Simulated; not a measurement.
# ¹¹⁵In nuclear quadrupole resonance in In2O3 under strain

Cell: an entry of the Crystallography Open Database (COD), relaxed with PBE at fixed cell and then changed (z compressed by 3 %, ions relaxed).

```
CELL_PARAMETERS angstrom
2.74350 1.58396 4.69157
-2.74350 1.58396 4.69157
0.00000 -3.16792 4.69157
ATOMIC_POSITIONS crystal
In 0.35987 0.35987 0.35987
In 0.14013 0.14013 0.14013
In 0.64013 0.64013 0.64013
In 0.85987 0.85987 0.85987
O 0.54489 0.95511 0.25000
O 0.25000 0.54489 0.95511
O 0.95511 0.25000 0.54489
O 0.45511 0.04489 0.75000
O 0.75000 0.45511 0.04489
O 0.04489 0.75000 0.45511
```

Atom numbers follow the list; atoms alike are taken as one site, whose name carries the number of the first.

Method: Kohn–Sham DFT, PBE, plane waves and PAW, scalar-relativistic, 420 eV cutoff, Γ-centred 7×7×7 k-points, Fermi–Dirac smearing 0.02 eV.

¹¹⁵In: I = 9/2, Q = 772.0 mb (year-2017 value). Static lattice, zero field.

Task: Predict the zero-field ¹¹⁵In lines of each site.

Result: For I = 9/2 and η = 0 the lines are |C_Q|/24 times 1, 2, 3 and 4; η shifts the lowest up most.

```json
{"site": "In", "atoms": "1, 2, 3, 4", "V_zz (10²¹ V/m²)": "6.39", "C_Q (MHz)": "119", "η": "0.00", "line frequencies (MHz)": "4.97, 9.93, 14.9, 19.9"}
```

Task: And for In-113 (I = 9/2, Q = 761.0 mb) on In?

Result: C_Q scales with Q to 118 MHz, with lines at 4.90, 9.79, 14.7, 19.6 MHz.

An axis of threefold or higher order runs through In, so V_zz lies along it and η is zero.

Without spin–orbit coupling (the program notes it for In) the gradients can shift by some per cent, and by up to a factor of two, as the program warns. At this changed cell the PBE pressure is 14 GPa.

Run time: the run behind this (10 atoms in its input) needed 17 s of wall time on 4 threads of Arm Neoverse V2, with a peak memory of 0.64 GiB. The command was `dft run input.yaml --threads 4 --pin off --max-ram 8192MiB --backend cpu --events-out ev --progress --plain --runs-dir out`. The host was shared, so the time is rough. The program was a development build.
